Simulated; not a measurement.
Input and command of a plane-wave DFT calculation:

```yaml
crystal:
  lattice:
    - [5.8684596257, 0.0, 0.0]
    - [-2.9342298128, 5.0822351169, 0.0]
    - [0.0, 0.0, 2.909463174]
  atoms:
    - { symbol: Sc, position: [0.0, 0.0, 0.5] }
    - { symbol: F, position: [0.2849663643, 0.1424831822, 0.0] }
    - { symbol: F, position: [0.8575168178, 0.1424831822, 0.0] }
    - { symbol: F, position: [0.8575168178, 0.7150336357, 0.0] }
basis:
  ecutwfc: 420
kpoints:
  mp_grid: { grid: [6, 6, 8] }
hamiltonian:
  xc: pbe
scf:
  occupations: { method: gaussian, width: 0.02 }
output:
  forces: true
  stress: true
  eigenvalues: true
relax:
  adjacent_minimum: "off"
  f_tol: 0.01
  max_steps: 80
  cell: { stress_tol: 0.05 }
```

```bash
dft run input.yaml --threads 1 --pin off --max-ram 2560MiB --backend cpu --events-out ev --progress --plain --runs-dir out
```

Processor: Arm Neoverse V1, 1 thread, on a host shared with other jobs.

Task: How long does it run, and how much memory does it take?

Result: About 2.7 min on 1 thread of Arm Neoverse V1, on a shared host, peak memory 0.4 GiB. It solves 20 bands at 35 k points (the mesh reduced by the symmetry that the task leaves, which can be less than the crystal's) with about 2013 plane waves (on the last cell), in 133 SCF iterations over 22 ionic steps.
